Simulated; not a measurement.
input.yaml

```yaml
crystal:
  lattice:
    - [2.6618207039, 0.0, 0.0]
    - [-1.330910352, 2.3052043499, 0.0]
    - [0.0, 0.0, 4.7239265942]
  atoms:
    - { symbol: W, position: [0.3333333333, 0.6666666667, 0.25] }
    - { symbol: W, position: [0.6666666667, 0.3333333333, 0.75] }
hamiltonian:
  xc: lda
  pseudopotentials:
    kind: paw
    paw:
      W: "pseudopotentials/W.paw"
basis:
  ecutwfc: 420
  fft_grid_basis: typed
kpoints:
  mp_grid: { grid: [15, 15, 8], shift: [0, 0, 0] }
magnetization:
  spin_polarized: false
scf:
  occupations: { method: fermi_dirac, width: 0.1 }
  lower_state_search: "off"
output:
  stress: true
```

Terminal output

```
Warning: the record states the generating functional pbe (its physics header spells it `PBE`), which answers neither for hamiltonian.xc's functional nor for the lda family's — results may be inconsistent (PPs are generated against a specific XC)
Engine: dft, aarch64-unknown-linux-gnu
Pseudopotentials: kind: paw
Pseudopotential: W, paw, valence charge 14, recommended cutoff 420 eV (normal) 
Functional definition: SPW92
  exchange = slater_x
  correlation = pw_c
Crystal: 2 atoms, lattice volume = 28.986 Å³
Basis set: ecut = 420 eV, 561 PW (Γ)
Bands: 18, of which v1, the nominal top of the filled ones, is band 14 counted from 1 (13 counted from 0)
Symmetry: 24 space group operations
Space group: P63/mmc (ITA 194), of the structure as read, at distance tolerance 3.1e-5 Å
k-points: 135 of 1800
Non-local potential: W, projectors of the file, l = 0: 3, l = 1: 2, l = 2: 2, l = 3: 1
PAW form: soft (Blöchl's): semilocal exchange-correlation on the pseudo side does not see the compensation charge
PAW frozen core: W, regenerated for the run's functional, and the local potential with it (the file was generated under x = pbe(κ = 0.804, μ = 0.2195149727645171), c = pbe(β = 0.06672455060314922))
PAW one-centre angular grid: W, 590 points (default); XC on 64 Gauss nodes
Initial density: superposition of atomic densities (neutral atoms: chi_scale 0, normalization atom), corrected by the library's trained network
Initial wavefunctions: pseudopotential atomic-orbital guess
Functional: x = slater, c = lda
SCF iter   1: F=—  HF=-20258.490805 eV  |F-HF|=—  |Δ(HF+E_count)|=         —  Δρ=1.09e-2  dr2=2.98e-2  ethr=1.77e-3  ⟨swp⟩=5.0  Hψ=10631  notcnv=0
SCF iter   2: F=—  HF=-20258.485006 eV  |F-HF|=—  |Δ(HF+E_count)|=   5.80e-3  Δρ=6.99e-3  dr2=1.25e-2  ethr=1.06e-4  ⟨swp⟩=1.0  Hψ=3510  notcnv=0
SCF iter   3: F=—  HF=-20258.480731 eV  |F-HF|=—  |Δ(HF+E_count)|=   4.27e-3  Δρ=3.32e-4  dr2=1.37e-5  ethr=4.47e-5  ⟨swp⟩=2.0  Hψ=3261  notcnv=0
SCF iter   4: F=—  HF=-20258.480730 eV  |F-HF|=—  |Δ(HF+E_count)|=   9.45e-7  Δρ=1.00e-4  dr2=2.03e-6  ethr=4.88e-8  ⟨swp⟩=2.0  Hψ=4435  notcnv=0
iter 5 did not close the SCF: its close was put off for the readings that it lacked (scf_convergence_deferred on its scf_iter line)
SCF iter   5: F=-20258.480729 eV  HF=-20258.480729 eV  |F-HF|=3.03e-8  |Δ(HF+E_count)|=   6.18e-7  Δρ=1.83e-5  dr2=2.47e-8  ethr=7.24e-9  ⟨swp⟩=2.8  Hψ=4375  notcnv=0
SCF iter   6: F=-20258.480729 eV  HF=-20258.480729 eV  |F-HF|=9.06e-10  |Δ(HF+E_count)|=   3.24e-8  Δρ=2.42e-6  dr2=1.43e-9  ethr=8.83e-11  ⟨swp⟩=2.0  Hψ=8742  notcnv=0
SCF 1 converged in 6 iterations: F = -20258.480729 eV  dr2 = 1.43e-9
SCF converged after 6 iterations
Free energy (F): -20258.480729 eV
Harris-Foulkes:  -20258.480729 eV  (|F-HF|=9.06e-10)
Internal energy: -20258.418678 eV  (E = F + TS)
E sigma→0 (E₀):  -20258.449704 eV
Entropy (-TS):   -0.062052 eV (-31.026 meV/atom)
Fermi energy:    24.254063 eV
--- Per-component energies (eV) ---
  E_band       = -105.109316
  E_kinetic    = 912.650223
  E_local      = -1096.584770  (includes V_loc(G=0)·N_el)
  E_nonlocal   = 15.201500
  E_hartree    = 403.904342
  E_xc         = -533.717800
  E_vxc        = -482.534661  (∫ρ·V_xc dr)
  E_paw        = -16620.578761  (= ΣΔE_a)
  E_vpaw       = -261.651636  (= ΣTr[D̂ρ^β])
  E_aug_tail   = -0.000123  (compensation charges beyond the density's cutoff)
  E_ewald      = -3339.859594
  E_core_change = 0.566306  (= ΣΔE_core)
  E_smearing   = -0.062052  (= −TS)
  E_closure    = 0.000000  (closes the sum)
  Σ components = -20258.480729   (vs F -20258.480729, Δ=0.00e0)
--- Stress (GPa, compression-positive) ---
       32.284219       0.000000       0.000000
       -0.000000      32.284219       0.000000
        0.000000       0.000000      26.028053
  P = ⅓ Tr σ = 30.1988 GPa (301.988 kbar)
```

The run behind this (2 atoms in its input) took 1.7 s of wall time on 2 threads (processor not recorded). The program was a development build.
